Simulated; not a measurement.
# Al(111) with 4 layers of random Al-Ir, 2x2: scattering by chemical disorder

Aim: the residual resistivity of a random alloy, from Al(111) with 4 layers of random Al-Ir, 2x2 and longer regions.

Calculated with an electronic-structure code; plane-wave DFT, PBE, PAW files; ballistic transport by layer matching (Landauer), zero bias; PAW set soft_1.

**1. The structure**

The cell holds 40 atoms: 38 Al and 2 Ir. Cell: a = 5.725 Å, b = 5.725 Å, c = 23.429 Å, α = 93.5°, β = 86.5°, γ = 120.0°. It derives from Al. Regions: lead, 24 atoms (24 Al); scattering region, 16 atoms (14 Al and 2 Ir). The structure is stacked along c, and the current runs across the ab planes.

**2. With 4 alloy layers**

In 4 layers a share of 0.125 of the sites is given to Ir at random. The layers about the cell's end stay perfect and serve as the lead. Energies from -0.05 to 0.05 eV in steps of 0.05 eV are too few for the program's thermal sum, so it prints no conductance; for a metal the transmission near the Fermi level serves, at a fraction of the cost.

input.yaml

```yaml
crystal:
  lattice:
    - [5.7246940741, 0.0, 0.0]
    - [-2.862347037, 4.957730497, 0.0]
    - [1.4311735185, -0.8262884162, 23.3709656917]
  atoms:
    - { symbol: Al, position: [0.9916666667, 0.0083333333, 0.05] }
    - { symbol: Al, position: [0.9916666667, 0.5083333333, 0.05] }
    - { symbol: Al, position: [0.4916666667, 0.0083333333, 0.05] }
    - { symbol: Al, position: [0.4916666667, 0.5083333333, 0.05] }
    - { symbol: Al, position: [0.1416666667, 0.3583333333, 0.15] }
    - { symbol: Al, position: [0.1416666667, 0.8583333333, 0.15] }
    - { symbol: Al, position: [0.6416666667, 0.3583333333, 0.15] }
    - { symbol: Al, position: [0.6416666667, 0.8583333333, 0.15] }
    - { symbol: Al, position: [0.2916666667, 0.2083333333, 0.25] }
    - { symbol: Al, position: [0.2916666667, 0.7083333333, 0.25] }
    - { symbol: Al, position: [0.7916666667, 0.2083333333, 0.25] }
    - { symbol: Al, position: [0.7916666667, 0.7083333333, 0.25] }
    - { symbol: Al, position: [0.9416666667, 0.0583333333, 0.35] }
    - { symbol: Al, position: [0.9416666667, 0.5583333333, 0.35] }
    - { symbol: Al, position: [0.4416666667, 0.0583333333, 0.35] }
    - { symbol: Al, position: [0.4416666667, 0.5583333333, 0.35] }
    - { symbol: Al, position: [0.0916666667, 0.4083333333, 0.45] }
    - { symbol: Al, position: [0.0916666667, 0.9083333333, 0.45] }
    - { symbol: Al, position: [0.5916666667, 0.4083333333, 0.45] }
    - { symbol: Al, position: [0.5916666667, 0.9083333333, 0.45] }
    - { symbol: Al, position: [0.2416666667, 0.2583333333, 0.55] }
    - { symbol: Al, position: [0.2416666667, 0.7583333333, 0.55] }
    - { symbol: Al, position: [0.7416666667, 0.2583333333, 0.55] }
    - { symbol: Al, position: [0.7416666667, 0.7583333333, 0.55] }
    - { symbol: Ir, position: [0.8916666667, 0.1083333333, 0.65] }
    - { symbol: Al, position: [0.8916666667, 0.6083333333, 0.65] }
    - { symbol: Al, position: [0.3916666667, 0.1083333333, 0.65] }
    - { symbol: Ir, position: [0.3916666667, 0.6083333333, 0.65] }
    - { symbol: Al, position: [0.0416666667, 0.4583333333, 0.75] }
    - { symbol: Al, position: [0.0416666667, 0.9583333333, 0.75] }
    - { symbol: Al, position: [0.5416666667, 0.4583333333, 0.75] }
    - { symbol: Al, position: [0.5416666667, 0.9583333333, 0.75] }
    - { symbol: Al, position: [0.1916666667, 0.3083333333, 0.85] }
    - { symbol: Al, position: [0.1916666667, 0.8083333333, 0.85] }
    - { symbol: Al, position: [0.6916666667, 0.3083333333, 0.85] }
    - { symbol: Al, position: [0.6916666667, 0.8083333333, 0.85] }
    - { symbol: Al, position: [0.8416666667, 0.1583333333, 0.95] }
    - { symbol: Al, position: [0.8416666667, 0.6583333333, 0.95] }
    - { symbol: Al, position: [0.3416666667, 0.1583333333, 0.95] }
    - { symbol: Al, position: [0.3416666667, 0.6583333333, 0.95] }
kpoints:
  mp_grid: { grid: [5, 5, 1] }
hamiltonian:
  xc: pbe
  pseudopotentials: { kind: paw, paw: { folder: soft_1 } }
scf:
  occupations: { method: fermi_dirac, width: 0.1 }
output:
  transmission:
    leads: [[0, 4]]
    kmesh: [10, 10]
    e_range: [-0.05, 0.05]
    de: 0.05
  write_potential: true
  write_density: true
  volumetric_format: npy
```

Launch:

```sh
$ dft run input.yaml --threads 4 --pin off --max-ram 15360MiB --backend cpu --events-out ev --progress --plain --runs-dir out
```

Numbers of over 12 decimals in the logs are rounded to 6 here.

Output:

```text
Engine: dft, aarch64-unknown-linux-gnu
Pseudopotentials: kind: paw
Pseudopotential: Al, paw, valence charge 3, recommended cutoff 420 eV (normal), soft_1/Al.paw
Pseudopotential: Ir, paw, valence charge 17, recommended cutoff 420 eV (normal), soft_1/Ir.paw
Functional definition: PBE
  parameter kappa = 0.804
  parameter beta = 0.066725
  exchange = pbe_x(kappa = kappa, mu = beta*pi^2/3)
  correlation = pbe_c(beta = beta)
Crystal: 40 atoms, lattice volume = 663.303 Å³
Basis set: ecut = 420 eV, 13043 PW (Γ)
Bands: 114, of which v1, the nominal top of the filled ones, is band 74 counted from 1 (73 counted from 0)
Symmetry: 8 space group operations
Space group: P2/m (ITA 10), of the structure as read, at distance tolerance 8.7e-5 Å
k-points: 9 of 25
Non-local potential: Al, projectors of the file, l = 0: 2, l = 1: 2, l = 2: 1
Non-local potential: Ir, projectors of the file, l = 0: 3, l = 1: 2, l = 2: 2, l = 3: 1
PAW form: soft (Blöchl's): semilocal exchange-correlation on the pseudo side does not see the compensation charge
PAW one-centre angular grid: Al, 110 points (default); XC on 64 Gauss nodes
PAW one-centre angular grid: Ir, 590 points (default); XC on 64 Gauss nodes
Initial density: superposition of atomic densities (chi_scale 0.1, normalization cell, long waves of neutral atoms (reshape's long-wave potential 4.33 eV rms, cloud 2.62 Å wide))
Initial wavefunctions: pseudopotential atomic-orbital guess
Functional: x = pbe(κ = 0.804, μ = 0.219515), c = pbe(β = 0.066725)
SCF iter   1: F=—  HF=-44310.579973 eV  |F-HF|=—  |Δ(HF+E_count)|=         —  Δρ=8.02e-2  dr2=2.82e2  ethr=3.10e-3  ⟨swp⟩=6.7  Hψ=4669  notcnv=0  defer=8
preconditioner: auto → Kerker (q_TF=auto, 2.125 Å⁻¹)  [metal: Δε(μ)=0.014 eV  Ē_g=6.466 eV  σ=0.100 eV  W_gap=0.04  n_scr=92 (ndim 8)  ℏωp=16.6 eV  f_vac=0.000  D(μ)=21.55/eV (n_scr^D=156)]
SCF iter   2: F=—  HF=-44303.180993 eV  |F-HF|=—  |Δ(HF+E_count)|=    7.40e0  Δρ=3.37e-2  dr2=4.60e1  ethr=3.10e-3  ⟨swp⟩=3.0  Hψ=2132  notcnv=0  defer=49
SCF iter   3: F=—  HF=-44301.437505 eV  |F-HF|=—  |Δ(HF+E_count)|=    1.74e0  Δρ=6.53e-3  dr2=4.34e-1  ethr=3.10e-3  ⟨swp⟩=2.8  Hψ=1579  notcnv=0  defer=49
SCF iter   4: F=—  HF=-44301.334773 eV  |F-HF|=—  |Δ(HF+E_count)|=   1.03e-1  Δρ=1.82e-3  dr2=1.82e-2  ethr=2.93e-4  ⟨swp⟩=2.2  Hψ=2073  notcnv=0  defer=55
SCF iter   5: F=—  HF=-44301.331376 eV  |F-HF|=—  |Δ(HF+E_count)|=   3.40e-3  Δρ=4.66e-4  dr2=1.77e-3  ethr=1.23e-5  ⟨swp⟩=2.1  Hψ=1572  notcnv=0  defer=55
SCF iter   6: F=—  HF=-44301.331116 eV  |F-HF|=—  |Δ(HF+E_count)|=   2.61e-4  Δρ=6.17e-5  dr2=1.37e-4  ethr=1.19e-6  ⟨swp⟩=2.4  Hψ=1450  notcnv=0  defer=55
SCF iter   7: F=—  HF=-44301.331100 eV  |F-HF|=—  |Δ(HF+E_count)|=   1.57e-5  Δρ=1.61e-5  dr2=3.35e-5  ethr=9.23e-8  ⟨swp⟩=1.0  Hψ=949  notcnv=0  defer=55
SCF iter   8: F=—  HF=-44301.331175 eV  |F-HF|=—  |Δ(HF+E_count)|=   7.51e-5  Δρ=9.38e-6  dr2=8.63e-6  ethr=2.26e-8  ⟨swp⟩=1.0  Hψ=966  notcnv=0  defer=54
SCF iter   9: F=—  HF=-44301.331175 eV  |F-HF|=—  |Δ(HF+E_count)|=   2.99e-7  Δρ=4.06e-6  dr2=1.36e-6  ethr=5.83e-9  ⟨swp⟩=1.0  Hψ=949  notcnv=0  defer=54
SCF iter  10: F=-44301.331175 eV  HF=-44301.331175 eV  |F-HF|=3.54e-9  |Δ(HF+E_count)|=   5.53e-8  Δρ=2.60e-7  dr2=3.81e-9  ethr=6.76e-11  ⟨swp⟩=13.0  Hψ=3717  notcnv=0
SCF 1 converged in 10 iterations: F = -44301.331175 eV  dr2 = 3.81e-9
  greatest PAW one-centre occupation: 1.000 electrons in one spin orbital (limit 2), on the Ir atom at site 27 (counted from 0), in its partial waves of l = 0
transmission: 99 of 930 steps passed
transmission: 189 of 930 steps passed
[...]
transmission: 930 of 930 steps passed
SCF converged after 10 iterations
Free energy (F): -44301.331175 eV
Harris-Foulkes:  -44301.331175 eV  (|F-HF|=3.54e-9)
Internal energy: -44300.737108 eV  (E = F + TS)
E sigma→0 (E₀):  -44301.034142 eV
Entropy (-TS):   -0.594067 eV (-14.852 meV/atom)
Fermi energy:    8.563681 eV
--- Per-component energies (eV) ---
  E_band       = -242.821207
  E_kinetic    = 1928.070296
  E_local      = -12425.917960  (includes V_loc(G=0)·N_el)
  E_nonlocal   = 754.995315
  E_hartree    = 5904.731359
  E_xc         = -1888.036566
  E_vxc        = -1615.841550  (∫ρ·V_xc dr)
  E_paw        = -36366.714597  (= ΣΔE_a)
  E_vpaw       = -693.598281  (= ΣTr[D̂ρ^β])
  E_aug_tail   = 0.000648  (compensation charges beyond the density's cutoff)
  E_ewald      = -2207.865603
  E_smearing   = -0.594067  (= −TS)
  E_closure    = 0.000000  (closes the sum)
  Σ components = -44301.331175   (vs F -44301.331175, Δ=0.00e0)
--- Band table (eV; the first three rows and the last of 9) ---
  k-point 0: bands = [... 70 lower, 7.4662, 7.4752, 7.6601, 7.8108, 7.8314, 7.9223, 8.0164, 8.0803, ... 36 higher]
  k-point 1: bands = [... 70 lower, 7.6828, 7.6940, 7.8130, 8.0246, 8.0298, 8.1986, 8.3837, 8.4134, ... 36 higher]
  k-point 2: bands = [... 70 lower, 8.4875, 8.5591, 8.5641, 8.7074, 8.7757, 8.7951, 8.8865, 8.9697, ... 36 higher]
  k-point 8: bands = [... 70 lower, 8.4809, 8.6142, 8.6456, 8.6587, 8.7461, 8.8013, 8.9207, 8.9221, ... 36 higher]
--- Transmission ---
  basis      : 253 plane waves across, 30 finite elements along
  points     : 31, standing for a mesh of 10 x 10
  energies   : 3 from -0.050000 to 0.050000 eV about the Fermi level, 0.050000 eV apart; the leads are filled to 0.000000 eV, and channels, transmission and decay are at 0.000000 eV
  crystal 0  : Al4, at the sites [0, 4], period 2.3371 Å, over 21.03 Å; its Hamiltonian steps by up to 22.6 meV
    offset         : up to 0.0000 Å between an atom of the period and one for which it stands
    channels       : 5.410000e0 a spin
    conductance    : none, the energies end too early or step too widely for 300 K: set another output.transmission.e_range or a lower de, or, where they end at an eighth of basis.ecutwfc, a higher one
  junction   : crystal 0 to crystal 0, 3.98 to 25.01 Å
    transmission   : 3.064439e0 a spin
    conductance    : none, the energies end too early or step too widely for 300 K: set another output.transmission.e_range or a lower de, or, where they end at an eighth of basis.ecutwfc, a higher one
```

Elapsed: 4 min, on 4 threads of Arm Neoverse V1, shared host; peak memory 2.1 GiB; 13 min of CPU time.

Reading the cycles: dr2 is the Hartree energy of the density residual (eV), the measure of convergence; HF is the Harris–Foulkes estimate of the energy, which meets the free energy F at convergence.

Numbers from this step:

```
free energy                                    : -44301.3312 eV
energy at zero smearing                        : -44301.0341 eV
Fermi energy                                   : 8.564 eV
cell area                                      : 28.38 Å²
transmission per spin nearest the Fermi level  : 3.064
open channels per spin nearest the Fermi level : 5.41
step of the lead's potential                   : 22.6 meV
```

Per spin. The transmission, zone mean by energy, zero at the Fermi level:

| energy (eV) | transmission, zone mean |
| --- | --- |
| -0.0500 | 3.01 |
| 0.0000 | 3.06 |
| 0.0500 | 3.11 |

Per spin. Open channels, zone mean, lead against energy, zero at the Fermi level:

| energy (eV) | open channels, zone mean, lead |
| --- | --- |
| -0.0500 | 5.23 |
| 0.0000 | 5.41 |
| 0.0500 | 5.59 |

Transmission over k1 and k2. At 0.0000 eV from the Fermi level.

Ten even steps from '0' (1.91) to '9' (4.12):
```
4995476311
3958666211
6585436623
7464423666
6763232367
7666324464
6326634585
3112666859
4113674599
0436767634
```
Columns: k1 (b1) from -0.5 to 0.4; rows upwards: k2 (b2) from -0.5 to 0.4.

Open channels over k1 and k2. At 0.0000 eV from the Fermi level.

Values, 10 rows by 10 columns:
```
5.00 6.00 6.00 5.00 6.00 6.00 5.00 3.00 4.00 3.00
4.00 6.00 5.00 7.00 7.00 5.00 6.00 4.00 4.00 4.00
4.00 5.00 7.00 7.00 7.00 7.00 7.00 5.00 4.00 3.00
5.00 6.00 7.00 7.00 6.00 6.00 7.00 7.00 6.00 5.00
4.00 6.00 5.00 7.00 6.00 7.00 6.00 7.00 5.00 6.00
5.00 5.00 6.00 7.00 7.00 6.00 6.00 7.00 7.00 6.00
4.00 3.00 4.00 5.00 7.00 7.00 7.00 7.00 7.00 5.00
4.00 4.00 4.00 4.00 6.00 5.00 7.00 7.00 5.00 6.00
5.00 3.00 4.00 3.00 5.00 6.00 6.00 5.00 6.00 6.00
4.00 5.00 4.00 4.00 5.00 4.00 5.00 4.00 4.00 5.00
```
Columns: k1 (b1) from -0.5 to 0.4; rows upwards: k2 (b2) from -0.5 to 0.4.

Over the solved energies the transmission per spin lies between 3.01 and 3.11, out of 5.41 channels of the lead on average (up to 5.59).

**3. With 8 alloy layers**

In 8 layers a share of 0.125 of the sites is given to Ir at random. A fresh draw is used; the growth of the resistance with length is what counts.

System of this step: Al(111) with 8 layers of random Al-Ir, 2x2. The cell holds 56 atoms: 52 Al and 4 Ir. Cell: a = 5.725 Å, b = 5.725 Å, c = 32.761 Å, α = 87.5°, β = 92.5°, γ = 120.0°. It derives from Al. Regions: lead, 24 atoms (24 Al); scattering region, 32 atoms (28 Al and 4 Ir). The structure is stacked along c, and the current runs across the ab planes.

input.yaml

```yaml
crystal:
  lattice:
    - [5.7246940741, 0.0, 0.0]
    - [-2.862347037, 4.957730497, 0.0]
    - [-1.4311735185, 0.8262884162, 32.7193519684]
  atoms:
    - { symbol: Al, position: [0.005952381, 0.994047619, 0.0357142857] }
    - { symbol: Al, position: [0.005952381, 0.494047619, 0.0357142857] }
    - { symbol: Al, position: [0.505952381, 0.994047619, 0.0357142857] }
    - { symbol: Al, position: [0.505952381, 0.494047619, 0.0357142857] }
    - { symbol: Al, position: [0.1845238095, 0.3154761905, 0.1071428571] }
    - { symbol: Al, position: [0.1845238095, 0.8154761905, 0.1071428571] }
    - { symbol: Al, position: [0.6845238095, 0.3154761905, 0.1071428571] }
    - { symbol: Al, position: [0.6845238095, 0.8154761905, 0.1071428571] }
    - { symbol: Al, position: [0.3630952381, 0.1369047619, 0.1785714286] }
    - { symbol: Al, position: [0.3630952381, 0.6369047619, 0.1785714286] }
    - { symbol: Al, position: [0.8630952381, 0.1369047619, 0.1785714286] }
    - { symbol: Al, position: [0.8630952381, 0.6369047619, 0.1785714286] }
    - { symbol: Al, position: [0.0416666667, 0.9583333333, 0.25] }
    - { symbol: Al, position: [0.0416666667, 0.4583333333, 0.25] }
    - { symbol: Ir, position: [0.5416666667, 0.9583333333, 0.25] }
    - { symbol: Al, position: [0.5416666667, 0.4583333333, 0.25] }
    - { symbol: Al, position: [0.2202380952, 0.2797619048, 0.3214285714] }
    - { symbol: Al, position: [0.2202380952, 0.7797619048, 0.3214285714] }
    - { symbol: Al, position: [0.7202380952, 0.2797619048, 0.3214285714] }
    - { symbol: Al, position: [0.7202380952, 0.7797619048, 0.3214285714] }
    - { symbol: Al, position: [0.3988095238, 0.1011904762, 0.3928571429] }
    - { symbol: Al, position: [0.3988095238, 0.6011904762, 0.3928571429] }
    - { symbol: Al, position: [0.8988095238, 0.1011904762, 0.3928571429] }
    - { symbol: Al, position: [0.8988095238, 0.6011904762, 0.3928571429] }
    - { symbol: Al, position: [0.0773809524, 0.9226190476, 0.4642857143] }
    - { symbol: Al, position: [0.0773809524, 0.4226190476, 0.4642857143] }
    - { symbol: Al, position: [0.5773809524, 0.9226190476, 0.4642857143] }
    - { symbol: Al, position: [0.5773809524, 0.4226190476, 0.4642857143] }
    - { symbol: Ir, position: [0.255952381, 0.244047619, 0.5357142857] }
    - { symbol: Al, position: [0.255952381, 0.744047619, 0.5357142857] }
    - { symbol: Al, position: [0.755952381, 0.244047619, 0.5357142857] }
    - { symbol: Al, position: [0.755952381, 0.744047619, 0.5357142857] }
    - { symbol: Al, position: [0.4345238095, 0.0654761905, 0.6071428571] }
    - { symbol: Al, position: [0.4345238095, 0.5654761905, 0.6071428571] }
    - { symbol: Al, position: [0.9345238095, 0.0654761905, 0.6071428571] }
    - { symbol: Al, position: [0.9345238095, 0.5654761905, 0.6071428571] }
    - { symbol: Al, position: [0.1130952381, 0.8869047619, 0.6785714286] }
    - { symbol: Al, position: [0.1130952381, 0.3869047619, 0.6785714286] }
    - { symbol: Ir, position: [0.6130952381, 0.8869047619, 0.6785714286] }
    - { symbol: Al, position: [0.6130952381, 0.3869047619, 0.6785714286] }
    - { symbol: Al, position: [0.2916666667, 0.2083333333, 0.75] }
    - { symbol: Al, position: [0.2916666667, 0.7083333333, 0.75] }
    - { symbol: Al, position: [0.7916666667, 0.2083333333, 0.75] }
    - { symbol: Ir, position: [0.7916666667, 0.7083333333, 0.75] }
    - { symbol: Al, position: [0.4702380952, 0.0297619048, 0.8214285714] }
    - { symbol: Al, position: [0.4702380952, 0.5297619048, 0.8214285714] }
    - { symbol: Al, position: [0.9702380952, 0.0297619048, 0.8214285714] }
    - { symbol: Al, position: [0.9702380952, 0.5297619048, 0.8214285714] }
    - { symbol: Al, position: [0.1488095238, 0.8511904762, 0.8928571429] }
    - { symbol: Al, position: [0.1488095238, 0.3511904762, 0.8928571429] }
    - { symbol: Al, position: [0.6488095238, 0.8511904762, 0.8928571429] }
    - { symbol: Al, position: [0.6488095238, 0.3511904762, 0.8928571429] }
    - { symbol: Al, position: [0.3273809524, 0.1726190476, 0.9642857143] }
    - { symbol: Al, position: [0.3273809524, 0.6726190476, 0.9642857143] }
    - { symbol: Al, position: [0.8273809524, 0.1726190476, 0.9642857143] }
    - { symbol: Al, position: [0.8273809524, 0.6726190476, 0.9642857143] }
kpoints:
  mp_grid: { grid: [5, 5, 1] }
hamiltonian:
  xc: pbe
  pseudopotentials: { kind: paw, paw: { folder: soft_1 } }
scf:
  occupations: { method: fermi_dirac, width: 0.1 }
output:
  transmission:
    leads: [[0, 4]]
    kmesh: [10, 10]
    e_range: [-0.05, 0.05]
    de: 0.05
  write_potential: true
  write_density: true
  volumetric_format: npy
```

Output:

```text
[...]
Crystal: 56 atoms, lattice volume = 928.624 Å³
Basis set: ecut = 420 eV, 18271 PW (Γ)
Bands: 168, of which v1, the nominal top of the filled ones, is band 112 counted from 1 (111 counted from 0)
Symmetry: 2 space group operations
[...]
k-points: 9 of 25 (time reversal used)
[...]
SCF iter   1: F=—  HF=-75713.235744 eV  |F-HF|=—  |Δ(HF+E_count)|=         —  Δρ=6.54e-2  dr2=1.57e2  ethr=3.10e-3  ⟨swp⟩=6.6  Hψ=6720  notcnv=0  defer=20
[...]
SCF iter  10: F=-75703.572796 eV  HF=-75703.572796 eV  |F-HF|=1.15e-9  |Δ(HF+E_count)|=   1.89e-9  Δρ=3.11e-7  dr2=1.31e-9  ethr=3.01e-11  ⟨swp⟩=1.0  Hψ=2979  notcnv=0
SCF 1 converged in 10 iterations: F = -75703.572796 eV  dr2 = 1.31e-9
[...]
transmission: 146 of 1426 steps passed
transmission: 286 of 1426 steps passed
[...]
transmission: 1426 of 1426 steps passed
SCF converged after 10 iterations
Free energy (F): -75703.572796 eV
[...]
Internal energy: -75702.812443 eV  (E = F + TS)
E sigma→0 (E₀):  -75703.192619 eV
Entropy (-TS):   -0.760352 eV (-13.578 meV/atom)
Fermi energy:    8.844856 eV
[...]
--- Band table (eV; the first three rows and the last of 9) ---
  k-point 0: bands = [... 108 lower, 7.7797, 7.9339, 8.0456, 8.0539, 8.1455, 8.1485, 8.2178, 8.3199, ... 52 higher]
  k-point 1: bands = [... 108 lower, 8.1273, 8.1848, 8.2562, 8.3445, 8.3814, 8.4493, 8.5499, 8.6264, ... 52 higher]
  k-point 2: bands = [... 108 lower, 8.8630, 8.8936, 8.9584, 9.0129, 9.0899, 9.1783, 9.1997, 9.2656, ... 52 higher]
  k-point 8: bands = [... 108 lower, 8.8609, 8.8616, 8.9865, 9.0197, 9.0895, 9.1499, 9.2113, 9.2162, ... 52 higher]
--- Transmission ---
  basis      : 253 plane waves across, 46 finite elements along
  points     : 31, standing for a mesh of 10 x 10
[...]
channels       : 5.590000e0 a spin
[...]
junction   : crystal 0 to crystal 0, 0.70 to 31.08 Å
    transmission   : 1.738915e0 a spin
[...]
```

Elapsed: 5.3 min, on 4 threads; peak memory 3.4 GiB.

This step gave:

```yaml
free_energy: -75703.5728 eV
energy_at_zero_smearing: -75703.1926 eV
fermi_energy: 8.845 eV
transmission_per_spin_nearest_the_fermi_level: 1.739
open_channels_per_spin_nearest_the_fermi_level: 5.59
step_of_the_lead_s_potential: 8.2 meV
```

Per spin. Transmission, zone mean against energy, zero at the Fermi level:

| energy (eV) | transmission, zone mean |
| --- | --- |
| -0.0500 | 1.75 |
| 0.0000 | 1.74 |
| 0.0500 | 1.72 |

Over the solved energies the transmission per spin lies between 1.72 and 1.75, out of 5.46 channels of the lead on average (up to 5.59).

[end of part 1 of 2]

[Logs are printed without paths, hosts, clocks, repeated set-up lines and the standing remarks that a program may print on its own settings, such as how far it seeks lower states.]

[Hosts, paths, dates, database ids (printed as entryN), source tags and the programs' standing remarks are cut or masked in the printed files.]
